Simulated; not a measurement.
Theory: DFT PBE, scalar-relativistic, plane waves, PAW. All cells share a 420 eV cutoff and Γ-centred k meshes spaced at most about 0.3 Å⁻¹ (about 0.25 or finer for metals, 2π included). No spin polarisation.

Temperature and zero-point effects are left out.

Task: Which of these relaxed structures of IrRu2 is the lowest in energy?
A.

```
Ru Ir
1.0
     2.70598    0.00000    0.00000
    -1.35299    2.34345    0.00000
     0.00000    0.00000    6.64164
Ru Ir
2 1
Direct
  0.33333 0.66667 0.66168
  0.66667 0.33333 0.33832
  0.00000 0.00000 0.00000
```

B.

```
Ru Ir
1.0
     4.28939    0.00000    0.00000
    -2.14469    3.71472    0.00000
     0.00000    0.00000    2.69768
Ru Ir
2 1
Direct
  0.33333 0.66667 0.50000
  0.66667 0.33333 0.50000
  0.00000 0.00000 0.00000
```

Result: A. The other, B, lies 216 meV/atom higher. Forms: A P-3m1; B P6/mmm. Counting all near atoms (those within 1.25 times the shortest distance at each site): A has Ru 12, Ir 12; B has Ru 11, Ir 14. Both come from invented guesses. The lowest form computed isn't among them: it has Ru and Ir ordered on hcp sites, space group P6_3/mmc (No. 194), 14.0 Å³/atom and lies 59 meV/atom below the best shown.

These runs have no spin–orbit coupling, which can matter for Ir. Cells relaxed within their symmetry can be saddle points. Some structure types and database cells were kept out of the candidates from the start, so a known form may be missing.
